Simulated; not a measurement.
## GdCu$_{2}$Si$_{2}$ under several functionals and dispersion corrections (calculated)

Starting cell:

```xyz
5
Lattice="-1.9754 1.9754 4.9237 1.9754 -1.9754 4.9237 1.9754 1.9754 -4.9237" Properties=species:S:1:pos:R:3 pbc="T T T"
Gd    0.0000    0.0000    0.0000
Cu    0.0000    1.9754    2.4619
Cu    1.9754    0.0000    2.4619
Si    0.0000    0.0000    3.7558
Si    0.0000    0.0000    6.0917
```

Plane waves and PAW, scalar-relativistic (no spin–orbit coupling), 8×8×8 k-mesh. Spin-polarised, started with parallel moments of up to 7.8 μB. In the setting of the table the starting cell (space group I4/mmm) has 5.661 × 5.661 × 5.661 Å, angles 139.2 / 139.2 / 59.1°. Each functional was followed to zero pressure with shape and atoms relaxed, then fitted over four more volumes within ±4 % of it.

(1) What cell, stiffness and gap does each give?

## Answers

(1) 
| functional | V0 (Å³/atom) | cell | B0 (GPa) | B′ from the pressures | gap on the mesh | largest moment in an atom's sphere (μB) | cutoff (eV) |
| --- | --- | --- | --- | --- | --- | --- | --- |
| PBE + D3(BJ) +U (Gd: 6.0 eV) | 15.38 | 5.667 × 5.667 × 5.667 Å, angles 139.2 / 139.2 / 59.0° | 127 | 4.4 | zero (metallic on this mesh) | 7.07 | 420 |
| RPBE +U (Gd: 6.0 eV) | 16.49 | 5.790 × 5.790 × 5.790 Å, angles 139.1 / 139.1 / 59.2° | 106 | 4.4 | zero (metallic on this mesh) | 7.09 | 420 |

The volumes span 7.2 %, from PBE + D3(BJ) +U (Gd: 6.0 eV) to RPBE +U (Gd: 6.0 eV); the larger cell is the softer one (106 against 127 GPa). Pairwise dispersion terms leave out the screening by a metal's electrons, and so tend to pull metals in too far. Of 3 runs of this kind 1 is left out: 1 is in doubt (a loose fit, a gap or moment that comes and goes along the fit, no cell at zero pressure, a state that may not be the lowest or a known fault).

Caveats: filled bands differ between k-points; not tested for a lower state; only parallel moments were run, and the real order may differ; state of the open shells carried from another run; the cell was built on a prototype listed for this compound, which may not be its ambient form.

Points behind the fit for RPBE +U (Gd: 6.0 eV):

```csv
V (Å³/atom),E − Emin (meV/atom),P (GPa)
15.826,9.55,4.79
16.156,2.33,2.28
16.486,0.00,0.02
16.816,2.07,-2.00
17.145,8.06,-3.81
```

Both treatments describe a metal with a local moment, and they differ mainly in how large and how stiff the lattice is. The largest moment, 7.07 or 7.09 μB, fits trivalent Gd with a half-filled 4f shell. The small excess probably comes from 5d states polarised by exchange with the 4f electrons. Because the 4f shell is compact and takes little part in bonding, its moment hardly responds to the change in volume.

The cell angles barely change, so the expansion is nearly uniform and does not single out one bonding direction. RPBE's weaker binding and the dispersion attraction in the other run both act in the observed direction, and these two runs cannot separate them. The softening follows from the expansion: with B′ at 4.4, compressing the RPBE cell to the smaller volume would raise its bulk modulus above 127 GPa. The lower B0 is therefore no sign of an intrinsically more compliant Cu–Si framework. Without a measured cell for comparison, the results do not show which volume is more accurate.

Cost: 15 of the runs behind this (inputs of 5 atoms) took 2.9 to 24 s of wall time each (median 17 s), on 8 threads of Arm Neoverse V1. Among them: PBE+U single point (2 runs), 2.9 to 5 s each; RPBE+U fixed-volume relaxation (6 runs), 13 to 24 s each; PBE+U fixed-volume relaxation, 20 s. Launch command: `dft run input.yaml --threads 8 --pin off --max-ram 12288MiB --backend cpu --events-out ev --progress --plain --runs-dir out`. The times give a sense of scale, and aren't a controlled comparison. The hosts were shared, so the times are rough. The program was a development build.
